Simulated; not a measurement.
# Surface calculation: bcc W (111), 1 layer

The slab is cut from the bcc crystal, the stable phase, as relaxed on PAW files (15.91 Å³/atom), with 16 Å of vacuum and a dipole correction:

```
W
1.0
     4.48116    0.00000    0.00000
    -2.24058    3.88080    0.00000
     0.00000    0.00000   16.00000
W
1
Direct
  0.00000 0.00000 0.50000
```

Level of theory: DFT with r²SCAN, scalar-relativistic, in the program; a Γ-centred 9×9×1 k mesh, Fermi–Dirac smearing of 0.1 eV, no spin polarisation. LAPW: all electrons, basis error target 1 meV/atom; PAW: frozen-core files, cutoff 500 eV.

The bulk energy comes from a cell in the slab's orientation on a 9×9×13 mesh. The surface energy is (E(slab) − N·E(bulk))/2A at zero smearing, the mean of both faces; thin slabs carry quantum-size effects.

Spin–orbit coupling is left out, which matters for the heavy atoms. The PAW files were made under PBE.

Question: As cut, the LAPW slab lies 10.805 eV above 1 atom of bulk. What surface energy is that?

Answer: Over two faces of 17.39 Å² it is 310.7 meV/Å², and times 16.02 J/m² per eV/Å² that gives γ = 4.978 J/m².

```tsv
method	γ as cut (J/m²)	Φ as cut (eV)
LAPW	4.978	4.79
PAW	4.981	4.79
```

Question: What changes if the images along the normal are cut off in place of the dipole correction?

Answer: LAPW then gives: no gap, work function 4.79 eV; PAW: no gap, work function 4.79 eV.

Question: A field of 0.2 V/Å is applied along the normal, atoms held. What follows?

Answer: LAPW finds an induced dipole of 0.0680 e·Å a cell (PAW 0.0680), that is 3.54 Å for 4πα over the area, against 0.00 Å between the outer atoms.

Time and hardware: 8 timed runs behind this needed 8.8 s to 2 min of wall time each (median 22 s), on one thread of Intel Xeon Platinum 8488C (Sapphire Rapids). Launch command: `dft run input.yaml --threads 1 --pin off --max-ram 3584MiB --backend cpu --events-out ev --progress --plain --runs-dir out`. The hosts were shared with other jobs. The program was a development build.
